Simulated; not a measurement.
## YbIn5Rh: Yb vacancy

All numbers are calculated (r2SCAN, no spin polarisation, no spin-orbit coupling; PAW set soft_2, 500 eV, k-mesh 3×3×3), not measured.

The relaxed host crystal (no gap at this level of theory):

```cif
data_structure
_symmetry_space_group_name_H-M 'P 1'
_symmetry_Int_Tables_number 1
_cell_length_a 4.6206
_cell_length_b 4.6206
_cell_length_c 7.4504
_cell_angle_alpha 90.000
_cell_angle_beta 90.000
_cell_angle_gamma 90.000
_cell_volume 159.06
loop_
_atom_site_label
_atom_site_type_symbol
_atom_site_fract_x
_atom_site_fract_y
_atom_site_fract_z
_atom_site_occupancy
Yb1 Yb 0.00000 0.00000 0.00000 1
Rh1 Rh 0.00000 0.00000 0.50000 1
In1 In 0.50000 0.50000 0.00000 1
In2 In 0.00000 0.50000 0.30007 1
In3 In 0.00000 0.50000 0.69993 1
In4 In 0.50000 0.00000 0.69993 1
In5 In 0.50000 0.00000 0.30007 1
```

Supercell of 28 atoms, rows of the matrix [[-2,0,0],[0,2,0],[1,-1,-1]] times the cell vectors; Yb vacancy at (0.000, 0.000, 0.000) in fractions of the cell above. Atoms are relaxed at the host's cell, from a start shaken by 0.03 Å near the defect. The cell loses 1 of its 4 Yb, so this is a heavily defective crystal.

Distances from the empty Yb site (Å), by shell of the perfect crystal:

| shell | perfect crystal | relaxed, charge 0 |
| --- | --- | --- |
| 12 In | 3.23 (3.21 to 3.27) | 3.16 (3.14 to 3.19) |

```json
{"charge": "0", "gap of the cell on the mesh (eV)": "0.00"}
```

Formation energy of the neutral defect: 2.27 eV, taking atoms from and to the elements' standard states (no corrections for gases), so it belongs to those chemical potentials alone.

Caveats: 4f shell without a U, which puts 4f levels too near the Fermi level; small supercell, so energies and levels can be off by tenths of an eV; one random start near the defect, so other minima are possible.

Wall-clock times, where recorded: r2SCAN cell relaxation (2 runs, 7 atoms), 14 to 21 s each; r2SCAN single point (28 atoms), 23 s; r2SCAN relaxation (27 atoms), 4.4 min. They ran on 8 threads of Intel Xeon 6975P-C (Granite Rapids). Launch command: `dft run input.yaml --threads 8 --pin off --max-ram 14336MiB --backend cpu --events-out ev --progress --plain --runs-dir out`. This isn't a like-for-like benchmark. The machines were shared with other jobs. The program was a development build.
